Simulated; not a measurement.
Set up this calculation, as the native input.

```yaml
Task: relaxation of cell and atoms
Functional: LDA
Potentials_or_basis: built-in PAW
Cutoff: "420 eV (not typed: the program's choice for these potentials)"
k_mesh: 10 × 10 × 10
Occupations: fermi-dirac, width 0.05 eV
Spin: no spin polarisation
Hubbard_terms: Ir d U = 8 eV
Hubbard_projectors: ortho-atomic (the default)
Double_counting: fll (the default)
```

The system is BIr.

```
B Ir
1.0
     2.73593    0.00000    0.00000
     0.00000    2.73593    0.00000
     0.00000    0.00000    2.73593
B Ir
1 1
Direct
  0.50000 0.50000 0.50000
  0.00000 0.00000 0.00000
```

The cell was built by a generator and needn't be a form met in nature.

The input as run:

input.yaml

```yaml
crystal:
  lattice:
    - [2.73593, 0.0, 0.0]
    - [0.0, 2.73593, 0.0]
    - [0.0, 0.0, 2.73593]
  atoms:
    - { symbol: B, position: [0.5, 0.5, 0.5] }
    - { symbol: Ir, position: [0.0, 0.0, 0.0] }
hamiltonian:
  xc: lda
  pseudopotentials: { kind: paw }
  hubbard: { sites: [{ species: Ir, l: d, u_eff: 8.0 }] }
kpoints:
  mp_grid: { grid: [10, 10, 10] }
scf:
  occupations: { method: fermi_dirac, width: 0.05 }
output:
  forces: true
  stress: true
  eigenvalues: true
relax:
  f_tol: 0.01
  max_steps: 40
  cell: { stress_tol: 0.05 }
```

Potentials or basis: built-in PAW.

Command:

```sh
$ dft run input.yaml --threads 2 --pin off --max-ram 5632MiB --backend cpu --events-out ev --progress --plain --runs-dir out
```

Results of the run:

- Relaxed volume: 9.88 Å³/atom
- Relaxed cell: a = 2.704 Å, b = 2.704 Å, c = 2.704 Å, α = 90.00°, β = 90.00°, γ = 90.00°
- Space group after relaxing (to 0.05 Å): Pm-3m (No. 221)
- Energy gained by relaxing: 14.1 meV/atom
- Ionic steps: 5
- Pressure after relaxing: 0.0 GPa
- Band gap on the k mesh: none (metal or under the smearing width)

Caveat: the plane-wave basis is chosen anew once the cell has moved, so the energies of steps on either side of that aren't comparable; U without spin polarisation on a metal has little footing; the PAW data sets come from PBE, with cores solved anew for the run's functional, which leaves a small shift of forces and pressure; the U is typed as a test and isn't derived for this compound.

It took 4.4 s on 2 threads of Arm Neoverse V2, with other jobs on the host, peak memory 0.3 GiB.
